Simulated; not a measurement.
Structure types of GaP compared at -0.028 GPa

Structure types of GaP are relaxed in primitive cells with their symmetry kept at -0.028 GPa, on PAW files; LAPW relaxes the small cells further and takes the PAW cell for the others (marked *). The enthalpy is E + pV at zero temperature, without zero-point motion. Only the types listed were tried, and differences under about 5 meV/atom are mesh noise. The real phase may be another.

Level of theory: DFT with PBE, scalar-relativistic, in the program; Fermi–Dirac smearing of 0.1 eV, no spin polarisation. LAPW: all electrons, basis error target 0.5 meV/atom; PAW: frozen-core files, cutoff 420 eV.

k meshes: rocksalt 14×14×14, CsCl 14×14×14, zincblende 12×12×12, wurtzite 10×10×5, NiAs 11×11×6.

```csv
start type,ends as,"a, b, c (Å)",V (Å³/atom),"H − H(lowest), LAPW (meV/atom)"
rocksalt,"rocksalt, Fm-3m","5.161, 5.161, 5.161",17.18,?
CsCl,"CsCl, Pm-3m","3.217, 3.217, 3.217",16.65,?
zincblende,"zincblende, F-43m","5.507, 5.507, 5.507",20.87,0.0
wurtzite*,"wurtzite, P6_3mc","3.882, 3.882, 6.397",20.87,9.5
NiAs*,"NiAs, P6_3/mmc","3.619, 3.619, 6.128",17.37,448.8
```

Question: Give the missing entry: row "CsCl", column "H − H(lowest), LAPW (meV/atom)".

Answer: 758.7.

Question: Fill in "H − H(lowest), LAPW (meV/atom)" for the row "rocksalt".

Answer: 409.8.

Time and hardware: 10 timed runs behind this (inputs of 2 to 4 atoms) took 4.7 to 45 s of wall time each (median 26 s), on one thread of Intel Xeon Platinum 8488C (Sapphire Rapids). Launch command: `dft run input.yaml --threads 1 --pin off --max-ram 3584MiB --backend cpu --events-out ev --progress --plain --runs-dir out`. The hosts were shared with other jobs. The program was a development build.
